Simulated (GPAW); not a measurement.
Wanted: an ASE script for a GPAW 26.7.0 run.

```
Task                : band structure
Functional          : r2SCAN
Potentials or basis : GPAW PAW data sets (gpaw-data 1.2.1)
Cutoff              : 800 eV
Basis               : pw
k mesh              : 6 × 6 × 5
Occupations         : fermi-dirac, width 0.05 eV
Spin                : no spin polarisation
Maxiter             : 150
Band path           : GXMGZRAZ,XR,MA
Band points         : 80
```

CuO:

```
Cu O
1.0
     3.42205    0.00000    0.00000
     0.00000    3.42205    0.00000
     0.00000    0.00000    4.26046
Cu O
2 2
Direct
  0.00000 0.50000 0.00000
  0.50000 0.00000 0.50000
  0.00000 0.00000 0.25000
  0.00000 0.00000 0.75000
```

Measurements of this composition are mostly on another form, of space group No. 15.

One way to write it, as run:

run.py

```python
from ase import Atoms
from ase.dft.bandgap import bandgap
from ase.io import write
from ase.units import GPa
from gpaw import GPAW, PW

atoms = Atoms(['Cu', 'Cu', 'O', 'O'],
              cell=[[3.42205097, 0.0, 0.0],
                    [0.0, 3.42205097, 0.0],
                    [0.0, 0.0, 4.26046148]],
              scaled_positions=[[0.0, 0.5, 0.0],
                                [0.5, 0.0, 0.5],
                                [0.0, 0.0, 0.25],
                                [0.0, 0.0, 0.75]],
              pbc=True)

calc = GPAW(mode=PW(800),
            xc='MGGA_X_R2SCAN+MGGA_C_R2SCAN',
            kpts={'size': (6, 6, 5), 'gamma': True},
            occupations={'name': 'fermi-dirac', 'width': 0.05},
            nbands=33,
            convergence={'density': 1e-05, 'energy': 1e-05},
            maxiter=150,
            txt='gpaw.txt')
atoms.calc = calc
energy = atoms.get_potential_energy()
forces = atoms.get_forces()
stress = atoms.get_stress()
calc.write('gs.gpw')
write('result.traj', atoms)
print(f'Energy: {energy:.6f} eV')
print('Forces (eV/A):')
print(forces.round(4))
print('Stress (GPa):', (stress / GPa).round(3))
print('Fermi level:', round(calc.get_fermi_level(), 4), 'eV')
print(f'Gap: {bandgap(calc)[0]:.4f} eV, direct: {bandgap(calc, direct=True)[0]:.4f} eV')

path = atoms.cell.bandpath('GXMGZRAZ,XR,MA', npoints=80, eps=1e-4)
bs_calc = calc.fixed_density(kpts=path, symmetry='off', nbands=47,
                             convergence={'bands': 'CBM+6.0', 'eigenstates': 1e-6}, txt='bands.txt')
bs = bs_calc.band_structure()
bs.write('bs.json')
print(f'Gap on the path: {bandgap(bs_calc)[0]:.4f} eV')
```

Potentials or basis: GPAW PAW data sets (gpaw-data 1.2.1), pw.

Run with:

```console
$ OMP_NUM_THREADS=1 python run.py
```

It gave:

```
Pressure                : -6.5 GPa
Band gap along the path : none (metal or under the smearing width)
```

Caveat: with this Cu data set, volumes or pressures lay over 1.5 % or 2 GPa off other programs in two to four cells of ten; the PAW data sets were made with another functional, which shifts forces and pressure a little; the run has no spin polarisation; semilocal functionals often make such compounds metallic where correlation or magnetic order opens a gap, which also shifts bond lengths.

It took 9.4 min on 1 thread of Intel(R) Xeon(R) Platinum 8259CL CPU @ 2.50GHz (Skylake/Cascade Lake), with other jobs on the host, peak memory 0.58 GiB.
